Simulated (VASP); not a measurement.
HRh:

```xyz
2
Lattice="0.0000 2.0755 2.0755 2.0755 0.0000 2.0755 2.0755 2.0755 0.0000" Properties=species:S:1:pos:R:3 pbc="T T T"
H     0.0000    0.0000    0.0000
Rh    3.1133    3.1133    3.1133
```

The cell was built by a generator and needn't be a form met in nature.

| Item | Value |
| --- | --- |
| Program | VASP 6.6.1 |
| Task | relaxation of cell and atoms |
| Functional | revPBE |
| Dispersion | D3(BJ) |
| Potentials or basis | VASP PAW PBE potentials, release 64 (H, Rh_pv) |
| Cutoff | 600 eV |
| k mesh | 11 × 11 × 11 |
| Occupations | fermi-dirac, width 0.05 eV |
| Spin | no spin polarisation |

At the start: pressure -10.7 GPa; volume 8.94 Å³/atom.

Question: Where does the relaxation end?

Answer: Over 3 steps the energy falls by 17.0 meV/atom and the volume is 8.46 Å³/atom (-5.4 %); space group F-43m (No. 216, to 0.05 Å).

The path:
```csv
step,energy change (eV),largest force (eV/Å),pressure (GPa),volume (Å³)
1,0.0000,0.0000,-10.69,17.88
2,-0.0215,0.0000,7.71,16.38
3,-0.0340,0.0000,-0.01,16.92
```

Final structure:
```
CELL_PARAMETERS angstrom
0.00000 2.03761 2.03761
2.03761 0.00000 2.03761
2.03761 2.03761 0.00000
ATOMIC_POSITIONS crystal
H 0.00000 0.00000 0.00000
Rh 0.75000 0.75000 0.75000
```

Caveat: the PAW data sets were made with another functional, which shifts forces and pressure a little; pairwise dispersion overbinds metals, which lowers pressure and volume.

Time and hardware: the revPBE+D3(BJ) cell relaxation behind this (2 atoms in its input) took 12 s (wall time) on one MPI rank of Intel Xeon 6975P-C (Granite Rapids). Launch command: `mpirun -np 1 vasp_std > vasp.out`. The host was shared with other jobs, which can slow a run.
